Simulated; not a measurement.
An input:

```yaml
crystal:
  lattice:
    - [0.0, 2.5812540292, 2.5812540292]
    - [2.5812540292, 0.0, 2.5812540292]
    - [2.5812540292, 2.5812540292, 0.0]
  atoms:
    - { symbol: Bi, position: [0.0, 0.0, 0.0] }
hamiltonian:
  xc: pbe
  pseudopotentials:
    kind: paw
    paw:
      Bi: "pseudopotentials/Bi.paw"
basis:
  ecutwfc: 420
  fft_grid_basis: typed
kpoints:
  mp_grid: { grid: [12, 12, 12], shift: [0, 0, 0] }
magnetization:
  spin_polarized: false
scf:
  occupations: { method: fermi_dirac, width: 0.1 }
  lower_state_search: "off"
output:
  stress: true
```

Terminal output

```
Engine: dft, x86_64-unknown-linux-gnu
Pseudopotentials: kind: paw
Pseudopotential: Bi, paw, valence charge 15, recommended cutoff 420 eV (normal) 
Functional definition: PBE
  parameter kappa = 0.804
  parameter beta = 0.06672455060314922
  exchange = pbe_x(kappa = kappa, mu = beta*pi^2/3)
  correlation = pbe_c(beta = beta)
Crystal: 1 atoms, lattice volume = 34.397 Å³
Basis set: ecut = 420 eV, 645 PW (Γ)
Bands: 12, of which v1, the nominal top of the filled ones, is band 8 counted from 1 (7 counted from 0)
Symmetry: 48 space group operations
Space group: Fm-3m (ITA 225), of the structure as read, at distance tolerance 3.3e-5 Å
k-points: 72 of 1728
Non-local potential: Bi, projectors of the file, l = 0: 2, l = 1: 2, l = 2: 2, l = 3: 2
PAW form: soft (Blöchl's): semilocal exchange-correlation on the pseudo side does not see the compensation charge
PAW one-centre angular grid: Bi, 590 points (default); XC on 64 Gauss nodes
Initial density: superposition of atomic densities (neutral atoms: chi_scale 0, normalization atom), corrected by the library's trained network
Initial wavefunctions: pseudopotential atomic-orbital guess
Functional: x = pbe(κ = 0.804, μ = 0.2195149727645171), c = pbe(β = 0.06672455060314922)
SCF iter   1: F=—  HF=-12396.350512 eV  |F-HF|=—  |Δ(HF+E_count)|=         —  Δρ=1.08e-3  dr2=3.04e-4  ethr=1.77e-3  ⟨swp⟩=5.2  Hψ=4869  notcnv=0
SCF iter   2: F=—  HF=-12396.350059 eV  |F-HF|=—  |Δ(HF+E_count)|=   4.54e-4  Δρ=5.42e-4  dr2=5.25e-5  ethr=2.03e-6  ⟨swp⟩=2.4  Hψ=2004  notcnv=0
SCF iter   3: F=—  HF=-12396.350127 eV  |F-HF|=—  |Δ(HF+E_count)|=   6.87e-5  Δρ=2.26e-4  dr2=1.03e-5  ethr=3.50e-7  ⟨swp⟩=1.9  Hψ=957  notcnv=0
iter 4 did not close the SCF: its close was put off for the readings that it lacked (scf_convergence_deferred on its scf_iter line)
SCF iter   4: F=-12396.350145 eV  HF=-12396.350145 eV  |F-HF|=2.23e-8  |Δ(HF+E_count)|=   1.73e-5  Δρ=1.85e-5  dr2=4.92e-8  ethr=6.84e-8  ⟨swp⟩=2.1  Hψ=1016  notcnv=0
iter 5 did not close the SCF: its close was put off for the readings that it lacked (scf_convergence_deferred on its scf_iter line)
SCF iter   5: F=-12396.350145 eV  HF=-12396.350145 eV  |F-HF|=1.23e-9  |Δ(HF+E_count)|=   2.22e-9  Δρ=2.74e-6  dr2=1.36e-9  ethr=3.28e-10  ⟨swp⟩=2.1  Hψ=1392  notcnv=0
SCF iter   6: F=-12396.350145 eV  HF=-12396.350145 eV  |F-HF|=5.28e-11  |Δ(HF+E_count)|=   1.20e-9  Δρ=4.22e-7  dr2=4.09e-11  ethr=9.05e-12  ⟨swp⟩=2.2  Hψ=2832  notcnv=0
SCF 1 converged in 6 iterations: F = -12396.350145 eV  dr2 = 4.09e-11
SCF converged after 6 iterations
Free energy (F): -12396.350145 eV
Harris-Foulkes:  -12396.350145 eV  (|F-HF|=5.28e-11)
Internal energy: -12396.323994 eV  (E = F + TS)
E sigma→0 (E₀):  -12396.337069 eV
Entropy (-TS):   -0.026151 eV (-26.151 meV/atom)
Fermi energy:    10.316446 eV
--- Per-component energies (eV) ---
  E_band       = -103.985438
  E_kinetic    = 300.572193
  E_local      = -1473.799533  (includes V_loc(G=0)·N_el)
  E_nonlocal   = 559.941848
  E_hartree    = 469.358397
  E_xc         = -150.726074
  E_vxc        = -143.438907  (∫ρ·V_xc dr)
  E_paw        = -10662.971668  (= ΣΔE_a)
  E_vpaw       = -285.977136  (= ΣTr[D̂ρ^β])
  E_aug_tail   = -0.000443  (compensation charges beyond the density's cutoff)
  E_ewald      = -1438.698713
  E_smearing   = -0.026151  (= −TS)
  E_closure    = 0.000000  (closes the sum)
  Σ components = -12396.350145   (vs F -12396.350145, Δ=0.00e0)
--- Stress (GPa, compression-positive) ---
       -3.428488       0.000000       0.000000
        0.000000      -3.428488      -0.000000
       -0.000000       0.000000      -3.428488
  P = ⅓ Tr σ = -3.4285 GPa (-34.285 kbar)
```

Launched by

```sh
dft run input.yaml --threads 1 --pin off --max-ram 3584MiB --backend cpu --events-out ev --progress --plain --runs-dir out
```

On 1 thread of Intel(R) Xeon(R) Platinum 8259CL CPU @ 2.50GHz (Skylake/Cascade Lake) (shared host) this took about 2.6 s of wall time and 2.5 s of CPU time.
